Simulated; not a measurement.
**GaP (F-43m): bands and screening cutoff converge together**

Wanted: the G0W0 gap of GaP (F-43m) over a grid of bands and cutoffs.

Program: an electronic-structure code. Level of theory: G0W0 on PBE, plane waves, PAW; PAW set soft_1. Results are calculated unless marked as measured.

## Step 1: The structure

The structure is cubic, space group F-43m (No. 216). Conventional cell: a = 5.451 Å, b = 5.451 Å, c = 5.451 Å, α = 90.00°, β = 90.00°, γ = 90.00°. Nearest to Ga lie 4 P at 2.36 Å. P has 4 Ga at 2.36 Å nearest. Farther neighbours are not listed.

The cell and positions come from the Crystallography Open Database and are kept as given unless a step says otherwise.

## Step 2: 32 empty bands, screening to 50 eV

Now the one-shot GW correction: screening in the RPA, then the self-energy of the levels asked for. This step takes PAW set soft_1 files.

Contents of input.yaml:

```yaml
crystal:
  lattice:
    - [0.0, 2.72525, 2.72525]
    - [2.72525, 0.0, 2.72525]
    - [2.72525, 2.72525, 0.0]
  atoms:
    - { symbol: Ga, position: [0.0, 0.0, 0.0] }
    - { symbol: P, position: [0.25, 0.25, 0.25] }
kpoints:
  mp_grid: { grid: [6, 6, 6] }
hamiltonian:
  xc: pbe
  pseudopotentials: { kind: paw, paw: { folder: soft_1 } }
scf:
  occupations: { method: fixed }
gw:
  n_empty_bands: 32
  ecut_chi: 50
  qp_bands: [v2, c2]
  qp_kpoints: band_edges
  screening: { model: contour_deformation }
```

On the command line:

```console
dft run input.yaml --threads 3 --pin off --max-ram 92160MiB --backend cuda --events-out ev --progress --plain --runs-dir out --devices 1 --max-vram 13GiB
```

Numbers of over 12 decimals in the logs are rounded to 6 here.

Output:

```text
GPUs: using 1 of 1 available (devices: 1).
Engine: dft, x86_64-unknown-linux-gnu
Pseudopotentials: kind: paw
Pseudopotential: Ga, paw, valence charge 13, recommended cutoff 420 eV (normal), soft_1/Ga.paw
Pseudopotential: P, paw, valence charge 5, recommended cutoff 420 eV (normal), soft_1/P.paw
Functional definition: PBE
  parameter kappa = 0.804
  parameter beta = 0.066725
  exchange = pbe_x(kappa = kappa, mu = beta*pi^2/3)
  correlation = pbe_c(beta = beta)
device memory: the entry about to start is reckoned to put 0.4 GiB on a device that reports 62.5 GiB free (of which the cap on the GPU budget leaves the run 13.0 GiB)
GPU FFT provider: cuFFT
GPU libraries: cuBLAS 13.8.2, cuFFT 12.4.0, cuSOLVER 12.3.4
Crystal: 2 atoms, lattice volume = 40.481 Å³
Basis set: ecut = 420 eV, 749 PW (Γ)
Bands: 13, of which v1, the nominal top of the filled ones, is band 9 counted from 1 (8 counted from 0)
Symmetry: 24 space group operations
Space group: F-43m (ITA 216), of the structure as read, at distance tolerance 3.4e-5 Å
k-points: 16 of 216 (time reversal used)
Non-local potential: Ga, projectors of the file, l = 0: 2, l = 1: 2, l = 2: 3, l = 3: 1
Non-local potential: P, projectors of the file, l = 0: 2, l = 1: 2, l = 2: 1
PAW form: soft (Blöchl's): semilocal exchange-correlation on the pseudo side does not see the compensation charge
PAW one-centre angular grid: Ga, 590 points (default); XC on 64 Gauss nodes
PAW one-centre angular grid: P, 110 points (default); XC on 64 Gauss nodes
Initial density: superposition of atomic densities (chi_scale 0.1, normalization cell, long waves kept (reshape's long-wave potential 0.00 eV rms))
Initial wavefunctions: pseudopotential atomic-orbital guess
GPU buffer pool allocated for 19683 grid points (all kernels)
GPU transforms: local potential and band sums: pruned to the plane-wave sphere, on 25×25×25
Functional: x = pbe(κ = 0.804, μ = 0.219515), c = pbe(β = 0.066725)
SCF iter   1: F=—  HF=-4539.690141 eV  |F-HF|=—  |Δ(HF+E_count)|=         —  Δρ=4.67e-2  dr2=7.13e-1  ethr=3.10e-3  ⟨swp⟩=5.0  Hψ=1128  notcnv=0  defer=26
preconditioner: auto → none  [insulator: Δε(μ)=1.933 eV  Ē_g=15.338 eV  n_scr=14 (ndim 8)  ℏωp=24.8 eV  f_vac=0.000  ε∞_Penn≈3.6]
SCF iter   2: F=—  HF=-4539.545829 eV  |F-HF|=—  |Δ(HF+E_count)|=   1.44e-1  Δρ=2.18e-2  dr2=1.03e-1  ethr=3.10e-3  ⟨swp⟩=2.2  Hψ=406  notcnv=0  defer=25
SCF iter   3: F=—  HF=-4539.542602 eV  |F-HF|=—  |Δ(HF+E_count)|=   3.23e-3  Δρ=5.62e-3  dr2=1.19e-2  ethr=5.75e-4  ⟨swp⟩=3.0  Hψ=388  notcnv=0  defer=27
SCF iter   4: F=—  HF=-4539.539609 eV  |F-HF|=—  |Δ(HF+E_count)|=   2.99e-3  Δρ=2.24e-3  dr2=8.23e-4  ethr=6.62e-5  ⟨swp⟩=2.5  Hψ=403  notcnv=0  defer=26
SCF iter   5: F=—  HF=-4539.539188 eV  |F-HF|=—  |Δ(HF+E_count)|=   4.22e-4  Δρ=4.55e-4  dr2=3.49e-5  ethr=4.57e-6  ⟨swp⟩=2.0  Hψ=389  notcnv=0  defer=27
SCF iter   6: F=—  HF=-4539.539207 eV  |F-HF|=—  |Δ(HF+E_count)|=   1.97e-5  Δρ=3.96e-5  dr2=2.92e-7  ethr=1.94e-7  ⟨swp⟩=2.5  Hψ=318  notcnv=0  defer=14
SCF iter   7: F=-4539.539208 eV  HF=-4539.539208 eV  |F-HF|=1.69e-8  |Δ(HF+E_count)|=   1.19e-7  Δρ=5.34e-6  dr2=9.94e-9  ethr=5.56e-10  ⟨swp⟩=6.0  Hψ=1136  notcnv=0
SCF 1 converged in 7 iterations: F = -4539.539208 eV  dr2 = 9.94e-9
[...]
device memory: the entry about to start is reckoned to put 0.5 GiB on a device that reports 62.5 GiB free (of which the cap on the GPU budget leaves the run 13.0 GiB)
NSCF: frozen V_eff on 16 k-points, pencils in batches of 32, up to order 52
[...]
device memory: the entry about to start is reckoned to put 1.0 GiB on a device that reports 62.6 GiB free (of which the cap on the GPU budget leaves the run 13.0 GiB)
NSCF: frozen V_eff on 16 k-points
G₀W₀ screening: q 1/16
[... further progress lines ...]
device memory: the entry about to start is reckoned to put 0.3 GiB on a device that reports 64.5 GiB free (of which the cap on the GPU budget leaves the run 13.0 GiB)
NSCF: frozen V_eff on 1 k-points
device memory: the entry about to start is reckoned to put 0.3 GiB on a device that reports 64.5 GiB free (of which the cap on the GPU budget leaves the run 13.0 GiB)
NSCF: frozen V_eff on 1 k-points
SCF converged after 7 iterations
Free energy (F): -4539.539208 eV
Harris-Foulkes:  -4539.539208 eV  (|F-HF|=1.69e-8)
Internal energy: -4539.539208 eV  (E = F + TS)
E sigma→0 (E₀):  -4539.539208 eV
Fermi energy:    7.078763 eV
--- Per-component energies (eV) ---
  E_band       = -58.400498
  E_kinetic    = 180.918918
  E_local      = -1675.943166  (includes V_loc(G=0)·N_el)
  E_nonlocal   = -60.041374
  E_hartree    = 1014.885530
  E_xc         = -136.380180
  E_vxc        = -117.215112  (∫ρ·V_xc dr)
  E_paw        = -2550.333779  (= ΣΔE_a)
  E_vpaw       = -415.887879  (= ΣTr[D̂ρ^β])
  E_aug_tail   = -0.000212  (compensation charges beyond the density's cutoff)
  E_ewald      = -1312.644944
  E_smearing   = -0.000000  (= −TS)
  E_closure    = 0.000000  (closes the sum)
  Σ components = -4539.539208   (vs F -4539.539208, Δ=0.00e0)
--- Band table (eV; the first three rows and the last of 16) ---
  k-point 0: bands = [... 5 lower, -5.4139, 7.0788, 7.0788, 7.0788, 8.9069, 10.9607, 10.9607, 10.9607]
  k-point 1: bands = [... 5 lower, -5.0574, 4.6919, 6.7076, 6.7076, 9.4924, 11.5091, 11.5091, 12.1044]
  k-point 2: bands = [... 5 lower, -4.1096, 1.8715, 6.1714, 6.1714, 8.9772, 11.8859, 11.8859, 14.6761]
  k-point 15: bands = [... 5 lower, -2.3773, 0.4726, 3.7027, 3.8151, 10.5542, 10.7246, 14.6266, 14.6495]
--- G₀W₀: contour deformation, 6 samples at zero and on the imaginary axis and 2 off it, 216 q-points, 32 empty bands' worth ---
  eigenvalues of the whole cell's RPA ε∞ on this k-mesh (on a slab, of 1 + 4πα/V) = 12.3845, 12.3845, 12.3845; static W/v taken at q = 0 is 0.080746
  bands read: the sum over 41 bands ends inside a degenerate multiplet in 1 slot, whose members it reads at an even weight; the widest, k=4: bands 41 to 42 (counted from 1) at 1/2 each
  gw.qp_kpoints: band_edges: 9 of 16 stored k-points solved, in 1 pass; an edge of the gap read off the rows below is read off those points alone
    valence top: of the k-points left out ik 8 came nearest to being solved in a further pass, in band 9 (counted from 1, as in the quasiparticle table): it holds the edge there only if its correction is more favourable than any solved in that band by at least 0.513 eV; those differ by 0.176 eV
    conduction bottom: of the k-points left out ik 11 came nearest to being solved in a further pass, in band 10 (counted from 1, as in the quasiparticle table): it holds the edge there only if its correction is more favourable than any solved in that band by at least 0.856 eV; those differ by 0.668 eV
    ik  band        ε_KS         Σx   Σc(E_QP)       V_xc       Z   E_QP_lin       E_QP  E_QP is
     0     8      7.0788   -17.1492     1.6704   -15.4018  0.7714     7.0017     7.0018  root
     0     9      7.0788   -17.1492     1.6704   -15.4018  0.7714     7.0017     7.0018  root
     0    10      8.9069   -10.7786    -3.6051   -15.2416  0.7826     9.7737     9.7647  root
     0    11     10.9607    -7.4683    -3.9379   -12.0284  0.7756    11.5890    11.5829  root
     1     8      6.7076   -16.8314     1.7527   -14.9800  0.7695     6.6088     6.6089  root
     1     9      6.7076   -16.8314     1.7527   -14.9800  0.7695     6.6088     6.6089  root
     1    10      9.4924    -9.4843    -3.6716   -13.9014  0.7807    10.2450    10.2378  root
     1    11     11.5091    -7.5971    -4.1084   -12.3422  0.7684    12.1534    12.1459  root
     2     8      6.1714   -16.6350     1.9563   -14.5463  0.7655     6.0388     6.0391  root
     2     9      6.1714   -16.6350     1.9563   -14.5463  0.7655     6.0388     6.0391  root
     2    10      8.9772    -9.2695    -3.5353   -13.4711  0.7851     9.6488     9.6435  root
     2    11     11.8859    -7.2227    -4.2577   -12.0549  0.7648    12.4668    12.4604  root
     3     8      5.9597   -16.5970     2.0467   -14.4060  0.7637     5.8152     5.8155  root
     3     9      5.9597   -16.5970     2.0467   -14.4060  0.7637     5.8152     5.8155  root
[...]
10    11     10.6166    -7.6581    -3.9608   -12.0955  0.7752    11.0966    11.0932  root
    12     8      4.3940   -16.0083     2.5868   -13.1681  0.7453     4.1395     4.1406  root
    12     9      4.3940   -16.0083     2.5868   -13.1681  0.7453     4.1395     4.1406  root
    12    10      8.7295    -6.9039    -3.4969   -10.5911  0.7941     8.9201     8.9197  root
    12    11      8.9004    -7.9337    -3.5283   -11.8975  0.7873     9.3382     9.3360  root
```

The job ended after 11 s (1 × NVIDIA H100 80GB HBM3 (shared by 6 runs) with 3 threads of AMD EPYC 7R13 (Zen 3), shared host; peak memory 0.98 GiB).

The column dr2 measures how far the density is from self-consistency, as an energy; F and HF (Harris–Foulkes) agree once it is small.

Numbers from this step:

- bands summed: 41
- RPA ε∞ on this mesh (eigenvalues): 12.38, 12.38, 12.38
- plane waves in the screening matrix: 27
- q-points in the mesh: 216
- G0W0 gap on the mesh: 1.918 eV
- k of the valence top: 0, 0, 0
- k of the conduction bottom: 0, -0.5, -0.5
- starting gap on the mesh: 1.651 eV
- Z at the valence top: 0.7714
- Z at the conduction bottom: 0.7941
- least direct G0W0 gap on the computed points: 2.763 eV

The gap on the mesh goes from 1.65 eV to 1.92 eV, a correction of +0.27 eV. Between the two edge states, bare exchange in place of the xc potential would open the gap by 5.43 eV, and correlation takes back 5.17 eV.

## Step 3: 168 empty bands, screening to 50 eV

input.yaml: that of step 2 with these lines changed.

```diff
@@ -16,3 +16,3 @@
 gw:
-  n_empty_bands: 32
+  n_empty_bands: 168
   ecut_chi: 50
```

Output:

```text
GPUs: using 1 of 1 available (devices: 1).
[...]
GPU FFT provider: cuFFT
GPU libraries: cuBLAS 13.8.2, cuFFT 12.4.0, cuSOLVER 12.3.4
Crystal: 2 atoms, lattice volume = 40.481 Å³
Basis set: ecut = 420 eV, 749 PW (Γ)
Bands: 13, of which v1, the nominal top of the filled ones, is band 9 counted from 1 (8 counted from 0)
Symmetry: 24 space group operations
[...]
k-points: 16 of 216 (time reversal used)
[...]
1    11     11.5091    -7.5971    -4.3775   -12.3422  0.7683    11.8791    11.8768  root
[...]
12     8      4.3940   -16.0083     2.4228   -13.1681  0.7462     3.9733     3.9766  root
    12     9      4.3940   -16.0083     2.4228   -13.1681  0.7462     3.9733     3.9766  root
    12    10      8.7295    -6.9039    -3.7072   -10.5911  0.7944     8.7094     8.7094  root
    12    11      8.9004    -7.9337    -3.7646   -11.8975  0.7876     9.1000     9.0996  root
[key lines of the parts left out:]
SCF converged after 7 iterations
Free energy (F): -4539.539208 eV
Fermi energy:    7.078763 eV
```

Wall time 18 s (1 × NVIDIA H100 80GB HBM3 (shared by 6 runs) with 3 threads); peak memory 1.1 GiB.

This step gave:

| Quantity | Value |
| --- | --- |
| bands summed | 177 |
| RPA ε∞ on this mesh (eigenvalues) | 12.44, 12.44, 12.44 |
| plane waves in the screening matrix | 27 |
| G0W0 gap on the mesh | 1.894 eV |
| k of the valence top | 0, 0, 0 |
| k of the conduction bottom | 0, -0.5, -0.5 |
| starting gap on the mesh | 1.651 eV |
| least direct G0W0 gap on the computed points | 2.688 eV |

Against the run with 6×6×6 mesh, 32 empty bands, screening to 50 eV, PAW set soft_1 files, the gap moves by −0.02 eV.

## Step 4: 91 empty bands, screening to 100 eV

Bands and screening cutoff are moved together, since each hides the error of the other.

input.yaml: that of step 3 with these lines changed.

```diff
@@ -16,4 +16,4 @@
 gw:
-  n_empty_bands: 168
-  ecut_chi: 50
+  n_empty_bands: 91
+  ecut_chi: 100
   qp_bands: [v2, c2]
```

Output:

```text
GPUs: using 1 of 1 available (devices: 1).
[...]
GPU FFT provider: cuFFT
GPU libraries: cuBLAS 13.8.2, cuFFT 12.4.0, cuSOLVER 12.3.4
Crystal: 2 atoms, lattice volume = 40.481 Å³
Basis set: ecut = 420 eV, 749 PW (Γ)
Bands: 13, of which v1, the nominal top of the filled ones, is band 9 counted from 1 (8 counted from 0)
Symmetry: 24 space group operations
[...]
k-points: 16 of 216 (time reversal used)
[...]
1    11     11.5091    -7.5971    -4.4551   -12.3422  0.7660    11.8006    11.7993  root
[...]
12     8      4.3940   -16.0083     2.2687   -13.1681  0.7422     3.8162     3.8226  root
    12     9      4.3940   -16.0083     2.2687   -13.1681  0.7422     3.8162     3.8226  root
    12    10      8.7295    -6.9039    -3.6981   -10.5911  0.7928     8.7185     8.7185  root
    12    11      8.9004    -7.9337    -3.7983   -11.8975  0.7852     9.0662     9.0659  root
[key lines of the parts left out:]
SCF converged after 7 iterations
Free energy (F): -4539.539208 eV
Fermi energy:    7.078763 eV
```

Elapsed: 14 s, on 1 × NVIDIA H100 80GB HBM3 (shared by 6 runs) with 3 threads; peak memory 1 GiB.

The G0W0 gap on the mesh is 2.088 eV.

## Step 5: 477 empty bands, screening to 100 eV

input.yaml: that of step 4 with these lines changed.

```diff
@@ -16,3 +16,3 @@
 gw:
-  n_empty_bands: 91
+  n_empty_bands: 477
   ecut_chi: 100
```

Output:

```text
GPUs: using 1 of 1 available (devices: 1).
[...]
GPU FFT provider: cuFFT
GPU libraries: cuBLAS 13.8.2, cuFFT 12.4.0, cuSOLVER 12.3.4
Crystal: 2 atoms, lattice volume = 40.481 Å³
Basis set: ecut = 420 eV, 749 PW (Γ)
Bands: 13, of which v1, the nominal top of the filled ones, is band 9 counted from 1 (8 counted from 0)
Symmetry: 24 space group operations
[...]
k-points: 16 of 216 (time reversal used)
[...]
1    11     11.5091    -7.5971    -4.5786   -12.3422  0.7659    11.6762    11.6758  root
[...]
12     8      4.3940   -16.0083     2.1837   -13.1681  0.7424     3.7291     3.7376  root
    12     9      4.3940   -16.0083     2.1837   -13.1681  0.7424     3.7291     3.7376  root
    12    10      8.7295    -6.9039    -3.7829   -10.5911  0.7931     8.6338     8.6337  root
    12    11      8.9004    -7.9337    -3.9212   -11.8975  0.7854     8.9431     8.9431  root
[key lines of the parts left out:]
SCF converged after 7 iterations
Free energy (F): -4539.539208 eV
Fermi energy:    7.078763 eV
```

Elapsed: 18 s, on 1 × NVIDIA H100 80GB HBM3 (shared by 6 runs) with 3 threads; peak memory 1.4 GiB.

The G0W0 gap on the mesh is 2.101 eV.

## Step 6: 32 empty bands, screening to 150 eV

input.yaml: that of step 5 with these lines changed.

```diff
@@ -16,4 +16,4 @@
 gw:
-  n_empty_bands: 477
-  ecut_chi: 100
+  n_empty_bands: 32
+  ecut_chi: 150
   qp_bands: [v2, c2]
```

Output:

```text
GPUs: using 1 of 1 available (devices: 1).
[...]
GPU FFT provider: cuFFT
GPU libraries: cuBLAS 13.8.2, cuFFT 12.4.0, cuSOLVER 12.3.4
Crystal: 2 atoms, lattice volume = 40.481 Å³
Basis set: ecut = 420 eV, 749 PW (Γ)
Bands: 13, of which v1, the nominal top of the filled ones, is band 9 counted from 1 (8 counted from 0)
Symmetry: 24 space group operations
[...]
k-points: 16 of 216 (time reversal used)
[...]
1    11     11.5091    -7.5971    -4.1174   -12.3422  0.7664    12.1441    12.1369  root
[...]
12     8      4.3940   -16.0083     2.5252   -13.1681  0.7419     4.0773     4.0790  root
    12     9      4.3940   -16.0083     2.5252   -13.1681  0.7419     4.0773     4.0790  root
    12    10      8.7295    -6.9039    -3.4562   -10.5911  0.7930     8.9610     8.9604  root
    12    11      8.9004    -7.9337    -3.5001   -11.8975  0.7856     9.3666     9.3641  root
[key lines of the parts left out:]
SCF converged after 7 iterations
Free energy (F): -4539.539208 eV
Fermi energy:    7.078763 eV
```

Elapsed: 14 s, on 1 × NVIDIA H100 80GB HBM3 (shared by 6 runs) with 3 threads; peak memory 1 GiB.

The G0W0 gap on the mesh is 2.042 eV.

## Step 7: 168 empty bands, screening to 150 eV

input.yaml: that of step 6 with these lines changed.

```diff
@@ -16,3 +16,3 @@
 gw:
-  n_empty_bands: 32
+  n_empty_bands: 168
   ecut_chi: 150
```

Output:

```text
GPUs: using 1 of 1 available (devices: 1).
[...]
GPU FFT provider: cuFFT
GPU libraries: cuBLAS 13.8.2, cuFFT 12.4.0, cuSOLVER 12.3.4
Crystal: 2 atoms, lattice volume = 40.481 Å³
Basis set: ecut = 420 eV, 749 PW (Γ)
Bands: 13, of which v1, the nominal top of the filled ones, is band 9 counted from 1 (8 counted from 0)
Symmetry: 24 space group operations
[...]
k-points: 16 of 216 (time reversal used)
[...]
1    11     11.5091    -7.5971    -4.5721   -12.3422  0.7651    11.6827    11.6822  root
[...]
12     8      4.3940   -16.0083     2.1507   -13.1681  0.7416     3.6951     3.7046  root
    12     9      4.3940   -16.0083     2.1507   -13.1681  0.7416     3.6951     3.7046  root
    12    10      8.7295    -6.9039    -3.7664   -10.5911  0.7926     8.6503     8.6502  root
    12    11      8.9004    -7.9337    -3.8923   -11.8975  0.7849     8.9719     8.9719  root
[key lines of the parts left out:]
SCF converged after 7 iterations
Free energy (F): -4539.539208 eV
Fermi energy:    7.078763 eV
```

It took 15 s on 1 × NVIDIA H100 80GB HBM3 (shared by 6 runs) with 3 threads; peak memory 1.1 GiB.

The G0W0 gap on the mesh is 2.160 eV.

(Part 1 of 2 ends here.)

[Paths, hosts, dates, memory and timing lines, banners, echoed tables and standing remarks are left out of the program output.]

[Logs are printed without paths, hosts, clocks, repeated set-up lines and the standing remarks that a program may print on its own settings, such as how far it seeks lower states.]

[Runs of the session that timed out or met a known fault of the program may be left out.]

[Cells called generated may have been cut or substituted from an entry of the Crystallography Open Database or the Materials Project.]

[Hosts, paths, dates, database ids (printed as entryN), source tags and the programs' standing remarks are cut or masked in the printed files.]
